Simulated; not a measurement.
A 12-atom cell of Zr3SnO8 built on tetragonal HfO2, 12 atoms and 98 valence electrons in a cell of about 137 Å³, was run 10 times, each time on 1 × NVIDIA H100 80GB HBM3 with 2 threads of AMD EPYC 7R13 Processor (Zen 3), on a shared host. The times are single readings and vary with the host's load.

| run | k mesh | irreducible k | cutoff (eV) | plane waves | bands | SCF iterations | wall time | peak host memory (GiB) |
| --- | --- | --- | --- | --- | --- | --- | --- | --- |
| relaxation, PBE | 6×4×6 | 48 | 420 | 2741 | 61 | 120 | ? | ? |
| relaxation, r2SCAN | 6×4×4 | 36 | 500 | 3505 | 61 | 67 | 82 s | 1.5 |
| bands, PBE | 8×4×6 | 60 | 420 | 2647 | 56 | 7 | ? | ? |
| single point, r2SCAN | 8×4×6 | 60 | 500 | 3505 | 56 | 8 | 12 s | 1.4 |
| single point, HSE06 | 4×2×4 | 18 | 420 | 2647 | 56 | 20 | 72 s | 2.9 |
| single point, PBE+SOC | 8×4×6 | 60 | 420 | 2647 | 112 | 11 | 19 s | 1.4 |
| field response, r2SCAN | 6×4×4 | 52 | 500 | 3505 | 61 | 17 | ? | ? |
| relaxation, PBEsol | 6×4×4 | 36 | 420 | 2611 | 61 | 95 | 74 s | 1.3 |
| Γ phonons, PBEsol | 6×4×4 | 52 | 420 | 2611 | 61 | 18 | ? | ? |
| single point, PBE0 | 4×2×4 | 18 | 420 | 2647 | 56 | 21 | ? | ? |

Q: What time and memory did the runs marked ? need?

A:
```
                   run  wall time  peak host memory (GiB)
     Γ phonons, PBEsol       48 s                     3.5
       relaxation, PBE       69 s                     1.4
            bands, PBE      8.4 s                     1.3
field response, r2SCAN       77 s                       4
    single point, PBE0       59 s                     2.9
```

Only the levels marked +SOC include spin-orbit coupling.
